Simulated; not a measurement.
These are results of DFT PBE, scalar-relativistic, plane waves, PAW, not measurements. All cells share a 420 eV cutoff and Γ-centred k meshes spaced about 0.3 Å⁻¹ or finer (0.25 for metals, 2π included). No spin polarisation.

These are static total energies at zero pressure.

Two forms of Li₂Y₂Sn were relaxed alike.

A.

```yaml
crystal:
  lattice:
    - [4.85938, 0.00000, 0.00000]
    - [-2.42969, 4.20835, 0.00000]
    - [0.00000, 0.00000, 6.18622]
  atoms:
    - { symbol: Li, position: [0.00000, 0.00000, 0.15030] }
    - { symbol: Li, position: [0.33333, 0.66667, 0.88281] }
    - { symbol: Y, position: [0.33333, 0.66667, 0.40248] }
    - { symbol: Y, position: [0.66667, 0.33333, 0.90519] }
    - { symbol: Sn, position: [0.00000, 0.00000, 0.65922] }
```

B.

```yaml
crystal:
  lattice:
    - [4.45284, 0.00000, 0.00000]
    - [-2.22642, 3.85627, 0.00000]
    - [0.00000, 0.00000, 8.00095]
  atoms:
    - { symbol: Li, position: [0.66667, 0.33333, 0.50000] }
    - { symbol: Li, position: [0.66667, 0.33333, 0.00000] }
    - { symbol: Y, position: [0.33333, 0.66667, 0.74061] }
    - { symbol: Y, position: [0.33333, 0.66667, 0.25939] }
    - { symbol: Sn, position: [0.00000, 0.00000, 0.50000] }
```

Question: Which is lower in energy, and by how much?

Answer: A is lower, by 67 meV/atom. A has space group P3m1 (No. 156), 25.3 Å³/atom and no gap on its mesh; B has space group P-6m2 (No. 187), 27.5 Å³/atom and no gap. Counting all near atoms (those within 1.25 times the shortest distance at each site; a plus sign parts nearer from farther groups; a slash parts the counts of unlike sites), A has Li 11, Y 8/3+6, Sn 11 and B has Li 6+2/3+6, Y 9+1, Sn 3+6. The denser one is the lower, and pressure would at first widen the difference. In A, Li on its first site has 2 Sn at 3.04–3.15 Å, 6 Y at 3.19–3.21 Å and 3 Li at 3.26 Å; around Y on its first site lie 1 Li at 2.97 Å, 4 Li at 3.21 Å, 3 Sn at 3.22 Å and 6 Y at 4.16–4.19 Å; Sn is surrounded by 5 Li at 3.04–3.15 Å and 6 Y at 3.19–3.22 Å; 2 more sites not described. In B, around Li on its first site lie 3 Sn at 2.57 Å and 6 Y at 3.21 Å; around Y lie 3 Sn at 3.21 Å, 6 Li at 3.21–3.30 Å, 1 Y at 3.85 Å and 1 Y at 4.15 Å; Sn is surrounded by 3 Li at 2.57 Å and 6 Y at 3.21 Å; 1 more site not described. Both come from trial cells of a structure search, whose lowest cell (P4/mbm, 23.4 Å³/atom) lies 100 meV/atom below the lower of the two.

Cells relaxed within their symmetry can be saddle points. Some structure types and database cells were kept out of the candidates from the start, so a known form may be missing.

Cost: 3 of the runs behind this (PBE cell relaxation; inputs of 5 to 10 atoms) took 39 to 86 s of wall time each, on one thread of Intel Xeon 6975P-C (Granite Rapids). Launch command: `dft run input.yaml --threads 1 --pin off --max-ram 2560MiB --backend cpu --events-out ev --progress --plain --runs-dir out`. The hosts were shared with other jobs. The program was a development build.
